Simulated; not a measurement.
# P2W: how well frozen cores do

The same cell of P2W is computed with full-potential LAPW, PAW on the default files and datasets made for this crystal, to set the results side by side.

Method: DFT PBE, scalar-relativistic.

1 further run of the same task is left out (set aside as unsound or not needed).

## (1) The starting structure

Symmetry: Fm-3m, No. 225, cubic system. The conventional cell has a = 5.862 Å, b = 5.862 Å, c = 5.862 Å, α = 90.00°, β = 90.00°, γ = 90.00°. W (site symmetry m-3m) has 8 P at 2.54 Å as nearest neighbours. P (site symmetry -43m) has 4 W at 2.54 Å as nearest neighbours.

Coordinates:

```cif
data_structure
_symmetry_space_group_name_H-M 'Fm-3m'
_symmetry_Int_Tables_number 225
_cell_length_a 5.8622
_cell_length_b 5.8622
_cell_length_c 5.8622
_cell_angle_alpha 90.000
_cell_angle_beta 90.000
_cell_angle_gamma 90.000
_cell_volume 201.46
loop_
_atom_site_label
_atom_site_type_symbol
_atom_site_symmetry_multiplicity
_atom_site_Wyckoff_symbol
_atom_site_fract_x
_atom_site_fract_y
_atom_site_fract_z
_atom_site_occupancy
W1 W 4 a 0.00000 0.00000 0.00000 1
P1 P 8 c 0.25000 0.75000 0.75000 1
```

The file gives the conventional cell by its symmetry; the runs use the cell typed in the input.

The structure (fluorite type) was typed from a prototype and relaxed by PAW; whether it is the ground state wasn't tested.

Atoms are numbered in the order of the input: W1, P2, P3.

## (2) Full-potential LAPW

Input file input.yaml:

```yaml
crystal:
  lattice:
    - [0.0, 2.9311164723, 2.9311164723]
    - [2.9311164723, 0.0, 2.9311164723]
    - [2.9311164723, 2.9311164723, 0.0]
  atoms:
    - { symbol: W, position: [0.0, 0.0, 0.0] }
    - { symbol: P, position: [0.25, 0.25, 0.25] }
    - { symbol: P, position: [0.75, 0.75, 0.75] }
kpoints:
  mp_grid: { grid: [12, 12, 12] }
  band_path:
    path:
      - [0.0, 0.0, 0.0]
      - [0.5, 0.0, 0.5]
      - [0.625, 0.25, 0.625]
      - [0.375, 0.375, 0.75]
      - [0.0, 0.0, 0.0]
      - [0.5, 0.5, 0.5]
      - [0.5, 0.25, 0.75]
      - [0.5, 0.0, 0.5]
    npoints: 8
scf:
  occupations: { method: fermi_dirac, width: 0.03 }
hamiltonian:
  xc: pbe
  pseudopotentials: { kind: all_electron, lapw: { basis_error: 0.001 } }
output:
  forces: true
  stress: true
  eigenvalues: true
  populations: true
  dos: { projected: true, de: 0.2, e_range: [-14, 8] }
```

## (3) PAW on the default files

input.yaml, as its differences from that of step 2:

```diff
@@ -26,3 +26,3 @@
   xc: pbe
-  pseudopotentials: { kind: all_electron, lapw: { basis_error: 0.001 } }
+  pseudopotentials: { kind: paw }
 output:
@@ -31,3 +31,5 @@
   eigenvalues: true
+  efg: { contact_densities: true }
   populations: true
+  bader: true
   dos: { projected: true, de: 0.2, e_range: [-14, 8] }
```

## (4) Datasets made for this crystal

input.yaml, as its differences from that of step 3:

```diff
@@ -26,3 +26,3 @@
   xc: pbe
-  pseudopotentials: { kind: paw }
+  pseudopotentials: { kind: all_electron, datasets: crystal }
 output:
@@ -32,4 +32 @@
   efg: { contact_densities: true }
-  populations: true
-  bader: true
-  dos: { projected: true, de: 0.2, e_range: [-14, 8] }
```

(Steps that only read results are left out.)

Q: Predict the outcome of this session. Wanted: pressure; gap; Bader charges.

**Answer**, as computed:

| quantity | value |
| --- | --- |
| pressure | LAPW 0.04, PAW 0.03, crystal datasets 0.04 GPa |
| gap (LAPW) | none |
| Bader charges (PAW) | W1 +0.93, P2 -0.47 e |

**Reading.** The pressure is within half a GPa of zero, so the volume is close to equilibrium at this level. There is no gap at this level; the crystal is a metal here. Within 0.3 eV of the Fermi level the largest projected share is W 5d (73 %). The projection holds only the free atom's occupied shells (W 6s, W 5d, P 3s, P 3p in this range). In pressure, PAW differs from LAPW by -0.01 GPa. Spin-orbit coupling is left out, though the cell holds W; in elements this heavy it can shift bands and gaps by tenths of an eV.

Cost: 3 timed runs behind this (inputs of 3 atoms) took 24 to 40 s of wall time each, on one thread (processor not recorded). The program was a development build.
